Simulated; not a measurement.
# rocksalt-structured YP

Method: PBEsol, scalar-relativistic; no spin polarisation; PAW, 420 eV, 10×10×10 k-mesh, Gaussian smearing of 0.05 eV; PAW files: the program's generated set soft_2.

```
Y P
1.0
     0.00000    2.80199    2.80199
     2.80199    0.00000    2.80199
     2.80199    2.80199    0.00000
Y P
1 1
Direct
  0.50000 0.50000 0.50000
  0.00000 0.00000 0.00000
```

The start was a prototype's sites filled with these elements; the Crystallography Open Database holds the compound in this structure.

The cell is relaxed to zero pressure at this level.

The cell has space group Fm-3m (read at 0.01 Å). In it the stress is -0.03, -0.03, -0.03, 0.00, 0.00, 0.00 GPa and the largest force component 0.000 eV/Å. Each change below starts from this cell, without further relaxation. Stress is in GPa, positive in compression, in the order xx, yy, zz, yz, xz, xy; energies are counted from the cell above and are free energies with the smearing's entropy, which match forces and stress in a metal.

Task: What happens when atom 1 (Y) is moved by 0.12 Å along x?

Result: The energy changes by 40.3 meV per cell, and the force on it along the shift is -0.685 eV/Å (−F/u = 5.71 eV/Å²). Stress: 1.63, -0.09, -0.09, 0.00, 0.00, 0.00.
| atom | Fx (eV/Å) | Fy | Fz |
| --- | --- | --- | --- |
| Y1 | -0.685 | 0.000 | 0.000 |
| P2 | 0.685 | 0.000 | 0.000 |
In a harmonic crystal the energy would rise by −½F·u = ½ × 5.71 × 0.12² eV = 41.1 meV, which matches.

Task: What stress follows from an engineering strain of 3 % in yy, atoms carried along?

Result: -0.81, -5.47, -0.81, 0.00, 0.00, 0.00 GPa; the energy changes by 24.0 meV per cell.
The change of the stress over the strain gives a clamped-atom stiffness of about 181 GPa for this component, a secant value that lies under the elastic constant in tension and over it in compression, by several per cent for each per cent of strain.
In a harmonic crystal the energy would rise by V(½Cε² − σ₀ε), with σ₀ the stress of the unstrained cell, = 22.7 meV, close to the run's value; the rest has the sign of the anharmonic part, which a secant stiffness overstates.

Time and hardware: 3 timed runs behind this (PBEsol single point; inputs of 2 atoms) took 1.7 to 3.5 s of wall time each, on 4 threads (processor not recorded). Launch command: `dft run input.yaml --threads 4 --pin off --max-ram 4096MiB --backend cpu --events-out ev --progress --plain --runs-dir out`. The program was a development build.
